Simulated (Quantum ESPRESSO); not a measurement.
**NaF (Villiaumite): zone-centre phonons**

Which modes does NaF (Villiaumite) have at the zone centre?

Main program and level: Quantum ESPRESSO 7.5; DFT PBE, scalar-relativistic, plane waves, GBRV ultrasoft pseudopotentials.

## 1. The starting structure

The structure is cubic, space group Fm-3m (No. 225). The conventional cell has a = 4.640 Å, b = 4.640 Å, c = 4.640 Å, α = 90.00°, β = 90.00°, γ = 90.00°. Na has 6 F at 2.32 Å nearest. F has 6 Na at 2.32 Å nearest. Farther neighbours and most contacts between anions are not listed.

Coordinates:

```cif
data_structure
_symmetry_space_group_name_H-M 'P 1'
_symmetry_Int_Tables_number 1
_cell_length_a 3.2810
_cell_length_b 3.2810
_cell_length_c 3.2810
_cell_angle_alpha 60.000
_cell_angle_beta 60.000
_cell_angle_gamma 60.000
_cell_volume 24.97
loop_
_atom_site_label
_atom_site_type_symbol
_atom_site_fract_x
_atom_site_fract_y
_atom_site_fract_z
_atom_site_occupancy
Na1 Na 0.00000 0.00000 0.00000 1
F2 F 0.50000 0.50000 0.50000 1
```

## 2. A probe with smearing

A cheap run with smearing and empty bands tells whether the crystal has a gap, which decides between fixed occupations and smearing later on.

The input, probe.in:

```
&CONTROL
  calculation = 'scf'
  prefix      = 'x'
  outdir      = './tmp'
  pseudo_dir  = './pseudo'
  tprnfor     = .true.
  tstress     = .true.
  verbosity   = 'high'
/
&SYSTEM
  ibrav       = 0
  nat         = 2
  ntyp        = 2
  ecutwfc     = 55.0
  ecutrho     = 440.0
  occupations = 'smearing'
  smearing    = 'gaussian'
  degauss     = 0.01
/
&ELECTRONS
  conv_thr         = 1.0d-07
  mixing_beta      = 0.7
  electron_maxstep = 100
/
ATOMIC_SPECIES
 Na     22.9898  Na.upf
 F      18.9984  F.upf
CELL_PARAMETERS angstrom
    -2.320000000    0.000000000    2.320000000
     0.000000000    2.320000000    2.320000000
    -2.320000000    2.320000000    0.000000000
ATOMIC_POSITIONS crystal
 Na     0.000000000   0.000000000   0.000000000
 F      0.500000000   0.500000000   0.500000000
K_POINTS automatic
 6 6 6 0 0 0
```

Run with:

```sh
$ OMP_NUM_THREADS=1 mpirun -n 4 pw.x -nk 4 -in probe.in > probe.out
```

Log:

```text
[banners, grids, parts of the stress and lines that vanish by symmetry left out]
Program PWSCF v.7.5
     Message from routine setup:
     using ibrav=0 with symmetry is DISCOURAGED, use correct ibrav instead
[...]
kinetic-energy cutoff     =      55.0000  Ry
     charge density cutoff     =     440.0000  Ry
     scf convergence threshold =      1.0E-07
[...]
Exchange-correlation=  SLA  PW   PBX  PBC
                           (   1   4   3   4   0   0   0)
[...]
48 Sym. Ops., with inversion, found
[...]
(     0          1          0      )
                  (     0          0          1      )
[...]
(  0.0000000  1.0000000  0.0000000 )
                  ( -0.0000000 -0.0000000  1.0000000 )
[...]
(     1          0         -1      )
                  (     0          0         -1      )
[...]
( -0.0000000 -1.0000000 -0.0000000 )
[...]
(     0          1         -1      )
                  (     0          1          0      )
[...]
( -1.0000000  0.0000000  0.0000000 )
                  (  0.0000000  1.0000000 -0.0000000 )
[...]
number of k points=    16  Gaussian smearing, width (Ry)=  0.0100
[...]
End of self-consistent calculation
[...]
the Fermi energy is     5.0523 ev
!    total energy              =    -144.20205869 Ry
[...]
convergence has been achieved in   7 iterations
[...]
atom    1 type  1   force =     0.00000000    0.00000000   -0.00000000
     atom    2 type  2   force =    -0.00000000    0.00000000   -0.00000000
[...]
Total force =     0.000000     Total SCF correction =     0.000000
[...]
total   stress  (Ry/bohr**3)                   (kbar)     P=       24.76
[...]
XML data file, charge density, pseudopotentials, collected wavefunctions

   JOB DONE.
```

Run time: 3.3 s. Hardware: 4 MPI ranks of AMD EPYC 9R14 (Zen 4), shared host; 8.8 s of CPU time.

This step gave:

```yaml
volume_per_atom: 12.49 Å³
pressure: 2.476 GPa
gap_on_the_k_mesh: 6.274 eV
```

A gap of 6.3 eV opens on this mesh, so the crystal is taken as an insulator; the start stands at 2.5 GPa.

## 3. Relaxing the cell and atoms

The relaxation runs at a cutoff a fifth above that of the response, since stress converges more slowly with the basis than frequencies do. Forces and stress are brought to rest with tight thresholds.

The input, relax.in:

```
&CONTROL
  calculation   = 'vc-relax'
  prefix        = 'x'
  outdir        = './tmp'
  pseudo_dir    = './pseudo'
  tprnfor       = .true.
  tstress       = .true.
  forc_conv_thr = 2.0d-05
  etot_conv_thr = 1.0d-07
  nstep         = 40
/
&SYSTEM
  ibrav       = 0
  nat         = 2
  ntyp        = 2
  ecutwfc     = 66
  ecutrho     = 528.0
  occupations = 'fixed'
  nbnd        = 10
/
&ELECTRONS
  conv_thr         = 1.0d-11
  mixing_beta      = 0.7
  electron_maxstep = 100
/
&IONS
/
&CELL
  press_conv_thr = 0.2
/
ATOMIC_SPECIES
 Na     22.9898  Na.upf
 F      18.9984  F.upf
CELL_PARAMETERS angstrom
    -2.320000000    0.000000000    2.320000000
     0.000000000    2.320000000    2.320000000
    -2.320000000    2.320000000    0.000000000
ATOMIC_POSITIONS crystal
 Na     0.000000000   0.000000000   0.000000000
 F      0.500000000   0.500000000   0.500000000
K_POINTS automatic
 8 8 8 0 0 0
```

Run with:

```sh
$ OMP_NUM_THREADS=1 mpirun -n 4 pw.x -nk 4 -in relax.in > relax.out
```

Log:

```text
[banners, grids, parts of the stress and lines that vanish by symmetry left out]
[banner, memory and clock lines left out]
Program PWSCF v.7.5

[...]
kinetic-energy cutoff     =      66.0000  Ry
     charge density cutoff     =     528.0000  Ry
     scf convergence threshold =      1.0E-11
[...]
energy convergence thresh.=      1.0E-07
     force convergence thresh. =      2.0E-05
     press convergence thresh. =      2.0E-01
     Exchange-correlation=  SLA  PW   PBX  PBC
                           (   1   4   3   4   0   0   0)
[...]
48 Sym. Ops., with inversion, found
[...]
number of k points=    29
[...]
End of self-consistent calculation
[...]
highest occupied, lowest unoccupied level (ev):     0.7685    7.0423
!    total energy              =    -144.20213291 Ry
[...]
convergence has been achieved in  10 iterations
[...]
atom    1 type  1   force =    -0.00000000   -0.00000000   -0.00000000
     atom    2 type  2   force =     0.00000000    0.00000000   -0.00000000
     Total force =     0.000000     Total SCF correction =     0.000000
[...]
total   stress  (Ry/bohr**3)                   (kbar)     P=       24.46
[...]
number of bfgs steps    =   0
[...]
CELL_PARAMETERS (angstrom)
[...]
ATOMIC_POSITIONS (crystal)
Na               0.0000000000       -0.0000000000        0.0000000000
F                0.5000000000        0.5000000000        0.5000000000
[...]
New effective cutoffs (rho, wfc):  523.50   65.44
[...]
End of self-consistent calculation
[...]
highest occupied, lowest unoccupied level (ev):     0.6795    6.8874
!    total energy              =    -144.20243495 Ry
[...]
convergence has been achieved in   7 iterations
[...]
atom    1 type  1   force =     0.00000000    0.00000000    0.00000000
     atom    2 type  2   force =     0.00000000    0.00000000    0.00000000
     Total force =     0.000000     Total SCF correction =     0.000000
[...]
total   stress  (Ry/bohr**3)                   (kbar)     P=       17.71
[...]
number of bfgs steps    =   1
[...]
CELL_PARAMETERS (angstrom)
[...]
ATOMIC_POSITIONS (crystal)
Na               0.0000000000       -0.0000000000        0.0000000000
F                0.5000000000        0.5000000000        0.5000000000
[...]
New effective cutoffs (rho, wfc):  518.76   64.85
[...]
End of self-consistent calculation
[...]
highest occupied, lowest unoccupied level (ev):     0.5837    6.7206
!    total energy              =    -144.20266091 Ry
[...]
convergence has been achieved in   8 iterations
[...]
atom    1 type  1   force =    -0.00000000   -0.00000000   -0.00000000
     atom    2 type  2   force =     0.00000000    0.00000000   -0.00000000
     Total force =     0.000000     Total SCF correction =     0.000000
[...]
total   stress  (Ry/bohr**3)                   (kbar)     P=       10.75
[...]
number of bfgs steps    =   2
[...]
CELL_PARAMETERS (angstrom)
[...]
ATOMIC_POSITIONS (crystal)
[...]
New effective cutoffs (rho, wfc):  511.78   63.97
[...]
End of self-consistent calculation
[...]
highest occupied, lowest unoccupied level (ev):     0.4442    6.4772
!    total energy              =    -144.20280218 Ry
[...]
convergence has been achieved in   9 iterations
[...]
atom    1 type  1   force =     0.00000000    0.00000000    0.00000000
     atom    2 type  2   force =     0.00000000    0.00000000    0.00000000
     Total force =     0.000000     Total SCF correction =     0.000000
[...]
total   stress  (Ry/bohr**3)                   (kbar)     P=        1.13
[...]
number of bfgs steps    =   3
[...]
CELL_PARAMETERS (angstrom)
[...]
ATOMIC_POSITIONS (crystal)
[...]
New effective cutoffs (rho, wfc):  510.96   63.87
[...]
End of self-consistent calculation
[...]
highest occupied, lowest unoccupied level (ev):     0.4280    6.4489
!    total energy              =    -144.20280387 Ry
[...]
convergence has been achieved in   7 iterations
[...]
atom    1 type  1   force =     0.00000000   -0.00000000    0.00000000
     atom    2 type  2   force =    -0.00000000    0.00000000   -0.00000000
     Total force =     0.000000     Total SCF correction =     0.000000
[...]
total   stress  (Ry/bohr**3)                   (kbar)     P=        0.04
[...]
number of bfgs steps    =   4
[...]
small trust_radius: resetting bfgs history
[...]
CELL_PARAMETERS (angstrom)
[...]
ATOMIC_POSITIONS (crystal)
[...]
New effective cutoffs (rho, wfc):  510.95   63.87
[...]
End of self-consistent calculation
[...]
highest occupied, lowest unoccupied level (ev):     0.4278    6.4486
!    total energy              =    -144.20280387 Ry
[...]
convergence has been achieved in   3 iterations
[...]
atom    1 type  1   force =    -0.00000000   -0.00000000    0.00000000
     atom    2 type  2   force =     0.00000000    0.00000000   -0.00000000
     Total force =     0.000000     Total SCF correction =     0.000000
[...]
total   stress  (Ry/bohr**3)                   (kbar)     P=        0.03
[...]
bfgs converged in   6 scf cycles and   5 bfgs steps
[...]
End of BFGS Geometry Optimization
     Final enthalpy           =    -144.2028038696 Ry
     File ./tmp/x.bfgs deleted, as requested
[...]
CELL_PARAMETERS (angstrom)
[...]
ATOMIC_POSITIONS (crystal)
Na              -0.0000000000        0.0000000000       -0.0000000000
F                0.5000000000        0.5000000000        0.5000000000
[...]
Final scf calculation at the relaxed structure.
[...]
kinetic-energy cutoff     =      66.0000  Ry
     charge density cutoff     =     528.0000  Ry
     scf convergence threshold =      1.0E-13
[...]
press convergence thresh. =      2.0E-01
     Exchange-correlation=  SLA  PW   PBX  PBC
                           (   1   4   3   4   0   0   0)
[...]
48 Sym. Ops., with inversion, found
[...]
number of k points=    29
[...]
End of self-consistent calculation
[...]
highest occupied, lowest unoccupied level (ev):     0.4279    6.4486
!    total energy              =    -144.20282557 Ry
[...]
convergence has been achieved in  11 iterations
[...]
atom    1 type  1   force =     0.00000000    0.00000000   -0.00000000
     atom    2 type  2   force =     0.00000000    0.00000000   -0.00000000
     Total force =     0.000000     Total SCF correction =     0.000000
[...]
total   stress  (Ry/bohr**3)                   (kbar)     P=       -0.05
[...]
XML data file, charge density, pseudopotentials, collected wavefunctions
```

Run time: 13 s. Hardware: 4 MPI ranks; 52 s of CPU time.

The steps of the relaxation:

```csv
step,energy less that of the first step (eV),largest force (eV/Å),pressure (GPa),volume (Å³)
1,0.0000,0.0000,2.45,24.97
2,-0.0041,0.0000,1.77,25.29
3,-0.0072,0.0000,1.07,25.63
4,-0.0091,0.0000,0.11,26.16
5,-0.0091,0.0000,0.00,26.22
6,-0.0091,0.0000,0.00,26.22
7,-0.0094,0.0000,-0.01,26.22
```

```csv
"conventional cell, symmetrised",before,after,change
a (Å),4.640,4.716,+1.6 %
b (Å),4.640,4.716,+1.6 %
c (Å),4.640,4.716,+1.6 %
volume (Å³/atom),12.49,13.11,+5.0 %
```

The relaxed structure:

```
CELL_PARAMETERS angstrom
-2.35807 0.00000 2.35807
0.00000 2.35807 2.35807
-2.35807 2.35807 0.00000
ATOMIC_POSITIONS crystal
Na 0.00000 0.00000 0.00000
F 0.50000 0.50000 0.50000
```

The last row of the table of steps is pw.x's closing run on a basis chosen anew for the final cell, so its energy can jump.

Numbers from this step:

| Item | Value |
| --- | --- |
| volume per atom | 13.11 Å³ |
| pressure | -0.005 GPa |
| gap on the k-mesh | 6.021 eV |

The volume changes by +5.0 % from the cell with which this run began.

## 4. Ground state

The response is built on this ground state, so it is converged far tighter than an energy would need. With a gap, occupations are fixed, which also allows the response to an electric field.

The input, scf.in:

```
&CONTROL
  calculation = 'scf'
  prefix      = 'x'
  outdir      = './tmp'
  pseudo_dir  = './pseudo'
  tprnfor     = .true.
  tstress     = .true.
/
&SYSTEM
  ibrav       = 0
  nat         = 2
  ntyp        = 2
  ecutwfc     = 55.0
  ecutrho     = 440.0
  occupations = 'fixed'
  nbnd        = 10
/
&ELECTRONS
  conv_thr         = 1.0d-12
  mixing_beta      = 0.7
  electron_maxstep = 100
/
ATOMIC_SPECIES
 Na     22.9898  Na.upf
 F      18.9984  F.upf
CELL_PARAMETERS angstrom
    -2.358072108    0.000000000    2.358072108
     0.000000000    2.358072108    2.358072108
    -2.358072108    2.358072108    0.000000000
ATOMIC_POSITIONS crystal
 Na     0.000000000   0.000000000   0.000000000
 F      0.500000000   0.500000000   0.500000000
K_POINTS automatic
 8 8 8 0 0 0
```

Run with:

```sh
$ OMP_NUM_THREADS=1 mpirun -n 4 pw.x -nk 4 -in scf.in > scf.out
```

Log:

```text
[banners, grids, parts of the stress and lines that vanish by symmetry left out]
[banner, memory and clock lines left out]
Program PWSCF v.7.5

[...]
kinetic-energy cutoff     =      55.0000  Ry
     charge density cutoff     =     440.0000  Ry
     scf convergence threshold =      1.0E-12
[...]
Exchange-correlation=  SLA  PW   PBX  PBC
                           (   1   4   3   4   0   0   0)
[...]
48 Sym. Ops., with inversion, found
[...]
number of k points=    29
[...]
End of self-consistent calculation
[...]
highest occupied, lowest unoccupied level (ev):     0.4278    6.4486
!    total energy              =    -144.20275067 Ry
[...]
convergence has been achieved in  11 iterations
[...]
atom    1 type  1   force =     0.00000000   -0.00000000    0.00000000
     atom    2 type  2   force =    -0.00000000    0.00000000   -0.00000000
     Total force =     0.000000     Total SCF correction =     0.000000
[...]
total   stress  (Ry/bohr**3)                   (kbar)     P=        0.16
[...]
XML data file, charge density, pseudopotentials, collected wavefunctions
```

It took 3.5 s on 4 MPI ranks; 11 s of CPU time.

Numbers from this step:

* pressure: 0.016 GPa

The cell stands at 0.016 GPa, close enough for phonons.

[end of part 1 of 5]

[Host names and launcher messages were left out of these logs when they were recorded.]

[Logs are printed without paths, hosts, clocks, repeated set-up lines and the standing remarks that a program may print on its own settings, such as how far it seeks lower states.]

[Hosts, paths, dates, database ids (printed as entryN), source tags and the programs' standing remarks are cut or masked in the printed files.]
